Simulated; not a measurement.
# Surface calculation: hcp Au (11-20), 2 layers

The slab is cut from the hcp crystal, which needn't be the stable phase, as relaxed on PAW files (18.00 Å³/atom), with 16 Å of vacuum and a dipole correction:

```xyz
4
Lattice="5.0426 0.0000 0.0000 0.0000 4.9031 0.0000 0.0000 0.0000 17.4557" Properties=species:S:1:pos:R:3 pbc="T T T"
Au    0.4202    3.6773    8.0000
Au    2.1011    1.2258    8.0000
Au    2.9415    3.6773    9.4557
Au    4.6224    1.2258    9.4557
```

Level of theory: DFT with PBE, scalar-relativistic, in the program; a Γ-centred 8×9×1 k mesh, Fermi–Dirac smearing of 0.08 eV, no spin polarisation. LAPW: all electrons, basis error target 1 meV/atom; PAW: frozen-core files, cutoff 420 eV.

The bulk energy comes from a cell in the slab's orientation on a 8×9×14 mesh. The surface energy is (E(slab) − N·E(bulk))/2A at zero smearing, the mean of both faces; thin slabs carry quantum-size effects.

Spin–orbit coupling is left out, which matters for the heavy atoms. The cell is 1×1, so reconstructions are forbidden, and in slabs of four or five layers the relaxations can be far larger than at a real surface.

Task: As cut, the LAPW slab lies 2.905 eV above 4 atoms of bulk. What surface energy is that?

Result: Over two faces of 24.72 Å² it is 58.7 meV/Å², and times 16.02 J/m² per eV/Å² that gives γ = 0.941 J/m².

```
method  γ as cut (J/m²)  γ relaxed (J/m²)  Φ as cut (eV)  Φ relaxed (eV)
  LAPW            0.941                 –           5.11               –
   PAW            0.941                 ?           5.11            5.14
```

Task: Give the missing entry: row "PAW", column "γ relaxed (J/m²)".

Result: 0.529.

Task: What changes if the vacuum is set to 7 Å?

Result: LAPW then gives: no gap, work function 5.20 eV; PAW: no gap, work function 5.13 eV. The program warns that the vacuum is too thin.

Time and hardware: 7 timed runs behind this (inputs of 4 atoms) took 7.9 s to 4.4 min of wall time each (median 2.6 min), on one thread of Intel Xeon 6975P-C (Granite Rapids). Launch command: `dft run input.yaml --threads 1 --pin off --max-ram 3584MiB --backend cpu --events-out ev --progress --plain --runs-dir out`. The hosts were shared, and the program was a development build.
